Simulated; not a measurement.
Input

```yaml
crystal:
  lattice:
    - [-2.2274745855, 2.2274745855, 2.2274745855]
    - [2.2274745855, -2.2274745855, 2.2274745855]
    - [2.2274745855, 2.2274745855, -2.2274745855]
  atoms:
    - { symbol: Eu, position: [0.0, 0.0, 0.0], spin: 7.31 }
hamiltonian:
  xc: r2scan
  pseudopotentials:
    kind: paw
    paw:
      Eu: "pseudopotentials/Eu.paw"
basis:
  ecutwfc: 500
  fft_grid_basis: typed
kpoints:
  mp_grid: { grid: [10, 10, 10], shift: [0, 0, 0] }
magnetization:
  spin_polarized: true
scf:
  occupations: { method: fermi_dirac, width: 0.01 }
  lower_state_search: "off"
output:
  stress: true
```

Output

```
Engine: dft, aarch64-unknown-linux-gnu
Pseudopotentials: kind: paw
Pseudopotential: Eu, paw, valence charge 17, recommended cutoff 500 eV (meta_gga) 
Functional definition: r2SCAN
  parameter k0 = 0.174
  parameter k1 = 0.065
  parameter a1 = 4.9479
  exchange = r2scan_x(k0 = k0, k1 = k1, a1 = a1)
  correlation = r2scan_c
Crystal: 1 atoms, lattice volume = 44.208 Å³
Basis set: ecut = 500 eV, 1061 PW (Γ), exchange–correlation on 120×120×120 points (64 copies of the dense FFT grid, shifted against one another)
Bands: 17, of which v1, the nominal top of the filled ones, is band 9 counted from 1 (8 counted from 0)
Symmetry: 48 space group operations
Space group: Im-3m (ITA 229), of the structure as read, at distance tolerance 3.5e-5 Å
Magnetic group: BNS 229.140 (UNI 1642), of the structure as read, at distance tolerance 3.5e-5 Å
k-points: 47 of 1000
Non-local potential: Eu, projectors of the file, l = 0: 3, l = 1: 2, l = 2: 2, l = 3: 3
PAW form: soft (Blöchl's): semilocal exchange-correlation on the pseudo side does not see the compensation charge
PAW frozen core: Eu, regenerated for the run's functional (the file was generated under x = pbe(κ = 0.804, μ = 0.2195149727645171), c = pbe(β = 0.06672455060314922))
PAW one-centre angular grid: Eu, 2702 points (default); XC on 160 Gauss nodes
Initial density: superposition of atomic densities (chi_scale 0.1, normalization cell)
Starting moments: Σ|m| = 7.31 μB on 1 of 1 site
Initial wavefunctions: pseudopotential atomic-orbital guess
Functional: x = r2scan, c = r2scan; τ floored in thin density (d = 2e-4 eV/Å³)
SCF iter   1: F=-8778.618637 eV  HF=-8776.374492 eV  |F-HF|=2.24e0  |Δ(HF+E_count)|=         —  Δρ=3.01e-1 (↑3.01e-1 ↓2.26e-1)  dr2=2.48e0  dr2_τ=3.00e-1  dr2_m=2.82e1  M=8.208 μB ∫|m|=8.208 μB  β_m=1.00  ethr=3.10e-3  ⟨swp⟩=5.4  Hψ=7297  notcnv=0
spin=Collinear: Kerker preconditioning applied to the charge; magnetization (m = ρ↑ − ρ↓) channel mixes plain (no charge-response kernel on spin).
SCF iter   2: F=-8779.317098 eV  HF=-8769.144631 eV  |F-HF|=1.02e1  |Δ(HF+E_count)|=    7.23e0  Δρ=5.76e-2 (↑5.76e-2 ↓2.39e-2)  dr2=5.02e-1  dr2_τ=5.52e-2  dr2_m=6.38e-1  M=8.074 μB ∫|m|=8.074 μB  β_m=1.00  ethr=3.10e-3  ⟨swp⟩=3.0  Hψ=5093  notcnv=0  defer=114  κ⁻¹=1.0e0(r=1)
SCF iter   3: F=-8779.507835 eV  HF=-8772.259215 eV  |F-HF|=7.25e0  |Δ(HF+E_count)|=    3.11e0  Δρ=5.64e-3 (↑5.64e-3 ↓2.73e-3)  dr2=9.96e-3  dr2_τ=1.36e-3  dr2_m=3.15e-3  M=8.015 μB ∫|m|=8.015 μB  β_m=0.30  ethr=2.95e-3  ⟨swp⟩=3.5  Hψ=4402  notcnv=0  defer=105  κ⁻¹=6.7e-3(r=2)
SCF iter   4: F=-8779.802444 eV  HF=-8776.122116 eV  |F-HF|=3.68e0  |Δ(HF+E_count)|=    3.86e0  Δρ=1.01e-2 (↑1.01e-2 ↓6.69e-3)  dr2=1.01e-1  dr2_τ=3.75e-3  dr2_m=6.86e-3  M=8.041 μB ∫|m|=8.041 μB  β_m=1.00  ethr=5.86e-5  ⟨swp⟩=3.9  Hψ=4895  notcnv=0  defer=97  κ⁻¹=5.4e-4(r=3)
...
Mixer restart at iter 12: flushing history
spin-set hold released at iteration 12 (site moments contracting): the magnetisation degrees of freedom join the quasi-Newton model from the next iteration; the mixer history was flushed
SCF iter  13: F=-8780.125634 eV  HF=-8780.143174 eV  |F-HF|=1.75e-2  |Δ(HF+E_count)|=   8.43e-3  Δρ=1.31e-2 (↑1.31e-2 ↓3.75e-3)  dr2=3.61e-2  dr2_τ=3.89e-4  dr2_m=2.82e-2  M=7.926 μB ∫|m|=7.926 μB  β_m=1.20  ethr=1.63e-5  ⟨swp⟩=4.4  Hψ=5196  notcnv=0  defer=87  κ⁻¹=1.0e0(r=1)
SCF iter  14: F=-8780.164549 eV  HF=-8780.158797 eV  |F-HF|=5.75e-3  |Δ(HF+E_count)|=   1.56e-2  Δρ=7.61e-4 (↑7.61e-4 ↓4.51e-4)  dr2=4.50e-4  dr2_τ=2.78e-5  dr2_m=4.21e-5  M=7.985 μB ∫|m|=7.985 μB  β_m=1.20  ethr=1.63e-5  ⟨swp⟩=3.4  Hψ=4568  notcnv=0  defer=85  κ⁻¹=3.2e-3(r=2)
SCF iter  15: F=-8780.165134 eV  HF=-8780.163193 eV  |F-HF|=1.94e-3  |Δ(HF+E_count)|=   4.40e-3  Δρ=2.17e-4 (↑2.17e-4 ↓2.11e-4)  dr2=3.32e-5  dr2_τ=1.52e-6  dr2_m=4.11e-6  M=7.997 μB ∫|m|=7.997 μB  β_m=1.20  ethr=2.65e-6  ⟨swp⟩=2.4  Hψ=3576  notcnv=0  defer=84  κ⁻¹=1.3e-4(r=3)
SCF iter  16: F=-8780.165255 eV  HF=-8780.164764 eV  |F-HF|=4.91e-4  |Δ(HF+E_count)|=   1.57e-3  Δρ=1.88e-4 (↑1.88e-4 ↓1.05e-4)  dr2=2.04e-5  dr2_τ=4.33e-7  dr2_m=2.57e-6  M=8.006 μB ∫|m|=8.006 μB  β_m=1.20  ethr=1.96e-7  ⟨swp⟩=2.1  Hψ=3120  notcnv=0  defer=84  κ⁻¹=2.2e-5(r=4)
SCF iter  17: F=-8780.165288 eV  HF=-8780.165264 eV  |F-HF|=2.40e-5  |Δ(HF+E_count)|=   5.00e-4  Δρ=5.80e-5 (↑5.80e-5 ↓4.67e-5)  dr2=5.53e-7  dr2_τ=8.39e-8  dr2_m=6.57e-7  M=8.008 μB ∫|m|=8.008 μB  β_m=1.20  ethr=1.20e-7  ⟨swp⟩=2.4  Hψ=3081  notcnv=0  defer=84  κ⁻¹=3.5e-6(r=5)
SCF iter  18: F=-8780.165291 eV  HF=-8780.165284 eV  |F-HF|=6.14e-6  |Δ(HF+E_count)|=   2.08e-5  Δρ=4.07e-5 (↑4.07e-5 ↓2.36e-5)  dr2=6.67e-7  dr2_τ=2.54e-8  dr2_m=7.47e-8  M=8.007 μB ∫|m|=8.007 μB  β_m=1.20  ethr=3.25e-9  ⟨swp⟩=2.0  Hψ=2430  notcnv=0  defer=84  κ⁻¹=1.4e-6(r=6)
SCF iter  19: F=-8780.165292 eV  HF=-8780.165291 eV  |F-HF|=4.92e-7  |Δ(HF+E_count)|=   6.67e-6  Δρ=9.22e-6 (↑9.22e-6 ↓6.88e-6)  dr2=7.43e-8  dr2_τ=3.11e-9  dr2_m=8.38e-9  M=8.007 μB ∫|m|=8.007 μB  β_m=1.20  ethr=5.88e-10  ⟨swp⟩=8.2  Hψ=9458  notcnv=0  κ⁻¹=6.5e-8(r=7)
SCF iter  20: F=-8780.165292 eV  HF=-8780.165291 eV  |F-HF|=5.18e-7  |Δ(HF+E_count)|=   5.02e-8  Δρ=2.35e-6 (↑2.26e-6 ↓2.35e-6)  dr2=4.31e-9  dr2_τ=6.26e-10  dr2_m=1.07e-9  M=8.007 μB ∫|m|=8.007 μB  β_m=1.20  ethr=4.37e-10  ⟨swp⟩=4.1  Hψ=4048  notcnv=0  κ⁻¹=1.6e-8(r=8)
SCF iter  21: F=-8780.165292 eV  HF=-8780.165292 eV  |F-HF|=7.34e-8  |Δ(HF+E_count)|=   4.80e-7  Δρ=4.43e-6 (↑4.43e-6 ↓1.52e-6)  dr2=4.73e-9  dr2_τ=1.58e-10  dr2_m=2.99e-9  M=8.007 μB ∫|m|=8.007 μB  ethr=2.53e-11  ⟨swp⟩=4.0  Hψ=4149  notcnv=0
SCF 1 converged in 21 iterations: F = -8780.165292 eV  dr2 = 4.73e-9
this state was not tested for a lower state beside it, because the mixer in use, unlike msr1, does not test its closes by its own steps (another_mixer; see scf.mixing.algorithm and scf.lower_state_search)
SCF converged after 21 iterations
Magnetization: 8.0066 μB (12.5033 up, 4.4967 down)
Absolute magnetization: 8.0066 μB (∫|ρ↑−ρ↓|, with the PAW one-centre terms)
Spin contamination: 0.0077 ħ² per cell (⟨S²⟩ above its minimum at these occupations)
Per-site moments (μB) at R_I (Å): [(7.378275953367339, 1.5914659012949504)]
Free energy (F): -8780.165292 eV
Harris-Foulkes:  -8780.165292 eV  (|F-HF|=7.34e-8)
Internal energy: -8780.164871 eV  (E = F + TS)
E sigma→0 (E₀):  -8780.165081 eV
Entropy (-TS):   -0.000421 eV (-0.421 meV/atom)
Fermi energy:    8.680640 eV
--- Per-component energies (eV) ---
  E_band       = -61.556866
  E_kinetic    = 349.319431
  E_local      = -2201.415493  (includes V_loc(G=0)·N_el)
  E_nonlocal   = 475.422122
  E_hartree    = 874.246680
  E_xc         = -169.246432
  E_vxc        = -223.411304  (∫ρ·V_xc dr)
  E_paw        = -6409.015035  (= ΣΔE_a)
  E_vpaw       = -223.230881  (= ΣTr[D̂ρ^β])
  E_aug_tail   = 0.000000  (compensation charges beyond the density's cutoff)
  E_vtau       = 13.269458  (kinetic-family band-sum trace: ∫τ·v_τ [+ j·A + Jᵃ·Aᵃ] dr)
  E_ewald      = -1699.756886
  E_core_change = 0.280744  (= ΣΔE_core)
  E_smearing   = -0.000421  (= −TS)
  E_closure    = -0.000000  (closes the sum)
  Σ components = -8780.165292   (vs F -8780.165292, Δ=0.00e0)
--- Stress (GPa, compression-positive) ---
       -0.152990       0.000000       0.000000
        0.000000      -0.152990       0.000000
        0.000000       0.000000      -0.152990
  P = ⅓ Tr σ = -0.1530 GPa (-1.530 kbar)
```

Command:

```sh
dft run input.yaml --threads 2 --pin off --max-ram 5120MiB --backend cpu --events-out ev --progress --plain --runs-dir out
```

On 2 threads of Arm Neoverse V2 (shared host) this took about 11 s of wall time and 20 s of CPU time, with 0.46 GiB at the peak.

The f occupation was not exhaustively searched.
